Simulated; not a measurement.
A run of the program is set up as follows.

File input.yaml:

```yaml
crystal:
  lattice:
    - [1.99259051, -3.35737064, 0.0]
    - [1.99259051, 3.35737064, 0.0]
    - [0.0, 0.0, 3.28988359]
  atoms:
    - { symbol: Zr, position: [0.0, 0.0, 0.31932935] }
    - { symbol: P, position: [0.0, 0.0, 0.81533343] }
hamiltonian:
  xc: pbesol
  pseudopotentials: { kind: paw }
kpoints:
  mp_grid: { grid: [6, 6, 6] }
scf:
  occupations: { method: fermi_dirac, width: 0.05 }
phonons:
  method: dfpt
```

Potentials or basis: built-in PAW.

Run with:

```sh
$ dft run input.yaml --threads 2 --pin off --max-ram 5632MiB --backend cpu --events-out ev --progress --plain --runs-dir out
```

Problem. What does it give for the highest phonon frequency at Γ?

Solution. 1761 cm⁻¹.

Problem. Estimate the most unstable mode.

Solution. 673i cm⁻¹.

Problem. Predict the band gap on the k mesh.

Solution. None (metal or under the smearing width).

Phonon frequencies in cm⁻¹ (negative: imaginary):
```tsv
q point	frequencies
(0.000, 0.000, 0.000)	-673 -669 0 0 0 1761
```

Caveat: some modes are imaginary.

The PBEsol phonon run behind this took 9.4 s of wall time on 2 threads of Arm Neoverse V2, with a peak memory of 0.41 GiB. The host was shared, so the time is rough. The program was a development build.
